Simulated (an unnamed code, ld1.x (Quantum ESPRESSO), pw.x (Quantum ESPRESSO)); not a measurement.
# Equation-of-state test of one ultrasoft potential (K)

K (Z = 19), ultrasoft, made with ld1.x (Quantum ESPRESSO) 7.5 (PBE, scalar-relativistic). Core [Ne], reference 3s2 3p6 4s0.75 4p0.25. Waves: 3s (bound): rcut 1.70, rcutus 2.20 bohr; 4s (bound): rcut 1.70, rcutus 2.20 bohr; 3p (bound): rcut 2.55, rcutus 2.90 bohr; 4p (bound): rcut 2.55, rcutus 2.90 bohr; 3d channel at -0.15 Ry: rcut 1.75, rcutus 2.40 bohr. Local part: all-electron potential smoothed inside 2.75 bohr (lloc = -1). Core correction: a·sin(br)/r model core inside 2.00 bohr. Augmentation charge: PSQ, radius 1.80 bohr.

Crystal test: sc K in pw.x 7.5, no spin, 8³ k-points, Fermi–Dirac smearing 0.01 Ry, cutoffs 40/320 Ry. The lattice is a test structure that the element need not adopt, and mesh and smearing are coarse.

pw.x input:

```
&control
  calculation='scf', prefix='x', pseudo_dir='./', outdir='./tmp', tstress=.true., disk_io='none'
/
&system
  ibrav=0, nat=1, ntyp=1, ecutwfc=40, ecutrho=320, nbnd=12,
  occupations='smearing', smearing='fd', degauss=0.01
/
&electrons
  conv_thr=1e-09, mixing_beta=0.4, electron_maxstep=70
/
ATOMIC_SPECIES
K 1.0 K.UPF
CELL_PARAMETERS angstrom
  4.30540154 0.00000000 0.00000000
  0.00000000 4.30540154 0.00000000
  0.00000000 0.00000000 4.30540154
ATOMIC_POSITIONS crystal
K 0.0000 0.0000 0.0000
K_POINTS automatic
8 8 8 0 0 0
```

```bash
pw.x < K.scf.in > K.scf.out
```

Problem. How does the run end?

Solution. It converges; the pressure is -0.01 GPa against -0.00 GPa from all-electron LAPW. Atomic configuration tests: test run stopped at test 4 of 6 (negative rho). The log shows:

```
     scf convergence threshold =      1.0E-09
     Exchange-correlation= PBE
     number of k points=    35  Fermi-Dirac smearing, width (Ry)=  0.0100
     iteration #  1     ecut=    40.00 Ry     beta= 0.40
     total energy              =     -56.80098124 Ry
     estimated scf accuracy    <       0.00424573 Ry
     iteration #  2     ecut=    40.00 Ry     beta= 0.40
     total energy              =     -56.80073185 Ry
     estimated scf accuracy    <       0.00083830 Ry
     iteration #  3     ecut=    40.00 Ry     beta= 0.40
     total energy              =     -56.80135442 Ry
     estimated scf accuracy    <       0.00019941 Ry
     iteration #  4     ecut=    40.00 Ry     beta= 0.40
     total energy              =     -56.80096300 Ry
     estimated scf accuracy    <       0.00099268 Ry
     [... 16 iterations left out ...]
     iteration # 21     ecut=    40.00 Ry     beta= 0.40
     total energy              =     -56.80107816 Ry
     estimated scf accuracy    <       0.00000011 Ry
     iteration # 22     ecut=    40.00 Ry     beta= 0.40
     total energy              =     -56.80107805 Ry
     estimated scf accuracy    <       0.00000024 Ry
     iteration # 23     ecut=    40.00 Ry     beta= 0.40
     total energy              =     -56.80107807 Ry
     estimated scf accuracy    <       0.00000001 Ry
     iteration # 24     ecut=    40.00 Ry     beta= 0.40
     the Fermi energy is     1.4971 ev
!    total energy              =     -56.80107807 Ry
     estimated scf accuracy    <          3.0E-10 Ry
     smearing contrib. (-TS)   =      -0.00344318 Ry
     The total energy is F=E-TS. E is the sum of the following terms:
     one-electron contribution =     -40.30424887 Ry
     hartree contribution      =      20.29678803 Ry
     xc contribution           =      -8.54284673 Ry
     ewald contribution        =     -28.24732731 Ry
     convergence has been achieved in  24 iterations
          total   stress  (Ry/bohr**3)                   (kbar)     P=       -0.05
     Message from routine punch:
     Nothing written, as per user request (disk_io='none')
```

Time and hardware: one of the runs behind this took 0.96 s of wall time on one thread of Arm Neoverse V2. The host was shared, so the time is rough.
